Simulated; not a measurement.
The calculation used DFT PBE, scalar-relativistic, plane waves, PAW. All cells share a 420 eV cutoff and Γ-centred k meshes spaced about 0.3 Å⁻¹ or finer (0.25 for metals, 2π included). No spin polarisation.

Temperature and zero-point effects are left out.

Compare these two cells of TaSi₅B₂, each relaxed at this level.

1.

```cif
data_structure
_symmetry_space_group_name_H-M 'P-3m1'
_symmetry_Int_Tables_number 164
_cell_length_a 3.2183
_cell_length_b 3.2183
_cell_length_c 12.0328
_cell_angle_alpha 90.000
_cell_angle_beta 90.000
_cell_angle_gamma 120.000
_cell_volume 107.93
loop_
_atom_site_label
_atom_site_type_symbol
_atom_site_symmetry_multiplicity
_atom_site_Wyckoff_symbol
_atom_site_fract_x
_atom_site_fract_y
_atom_site_fract_z
_atom_site_occupancy
Ta1 Ta 1 b 0.00000 0.00000 0.50000 1
Si1 Si 2 d 0.33333 0.66667 0.13694 1
Si2 Si 2 c 0.00000 0.00000 0.28781 1
Si3 Si 1 a 0.00000 0.00000 0.00000 1
B1 B 2 d 0.33333 0.66667 0.62512 1
```

2.

```cif
data_structure
_symmetry_space_group_name_H-M 'P3m1'
_symmetry_Int_Tables_number 156
_cell_length_a 2.9962
_cell_length_b 2.9962
_cell_length_c 13.5766
_cell_angle_alpha 90.000
_cell_angle_beta 90.000
_cell_angle_gamma 120.000
_cell_volume 105.55
loop_
_atom_site_label
_atom_site_type_symbol
_atom_site_symmetry_multiplicity
_atom_site_Wyckoff_symbol
_atom_site_fract_x
_atom_site_fract_y
_atom_site_fract_z
_atom_site_occupancy
Ta1 Ta 1 a 0.00000 0.00000 0.01181 1
Si1 Si 1 a 0.00000 0.00000 0.28162 1
Si2 Si 1 b 0.33333 0.66667 0.42695 1
Si3 Si 1 a 0.00000 0.00000 0.71074 1
Si4 Si 1 b 0.33333 0.66667 0.85584 1
Si5 Si 1 c 0.66667 0.33333 0.57005 1
B1 B 1 b 0.33333 0.66667 0.13685 1
B2 B 1 c 0.66667 0.33333 0.13613 1
```

Question: Which is lower in energy, and by how much?

Answer: Cell 1 is lower, by 45 meV/atom. Cell 1 has space group P-3m1 (No. 164), 13.5 Å³/atom and no gap on its mesh; cell 2 has space group P3m1 (No. 156), 13.2 Å³/atom and no gap. Counting Si or Ta atoms around B (for each partner element, those within 1.25 times its shortest distance or 1.15 times the sum of covalent radii, where it is the nearest in units of that sum or under 1.3; a plus sign parts groups by distance over the sum of covalent radii), cell 1 has B 3+3 and cell 2 has B 3. Cell 1 holds Si–Si nets (shortest 2.48 Å); cell 2 holds B–B nets (shortest 1.73 Å). Even the lower one lies +0.20 eV/atom against the reference forms of the elements (uncorrected), so neither is stable at this level. In cell 1, Ta is surrounded by 6 B at 2.39 Å and 2 Si at 2.55 Å; around Si on a site of symmetry 3m lie 6 Si at 2.48–2.60 Å; around B lie 3 Si at 2.13 Å and 3 Ta at 2.39 Å; 2 more sites not described. In cell 2, Ta has 6 B at 2.42 Å, 3 Si at 2.73 Å and 6 Ta at 3.00 Å; Si on its first site is surrounded by 6 B at 2.62–2.63 Å, 3 Si at 2.62 Å and 6 Si at 3.00 Å; around B on its first site lie 3 B at 1.73 Å, 3 Ta at 2.42 Å and 3 Si at 2.62 Å; 5 more sites not described. Both come from trial cells of a structure search, whose lowest cell (R3m, 13.4 Å³/atom) lies 53 meV/atom below the lower of the two.

Spin–orbit coupling, which can matter for Ta, is left out. With atoms moved at random, cell 2 (by 98 meV/atom) fell into a lower structure. Cell 1 had no clear such test and can be a saddle point. Some structure types and database cells were kept out of the candidates from the start, so a known form may be missing.

Time and hardware: 3 of the runs behind this (PBE cell relaxation; inputs of 8 atoms) needed 90 s to 4.8 min of wall time each, on one thread of Intel Xeon Platinum 8488C (Sapphire Rapids). Launch command: `dft run input.yaml --threads 1 --pin off --max-ram 2560MiB --backend cpu --events-out ev --progress --plain --runs-dir out`. The hosts were shared, so the times are rough. The program was a development build.
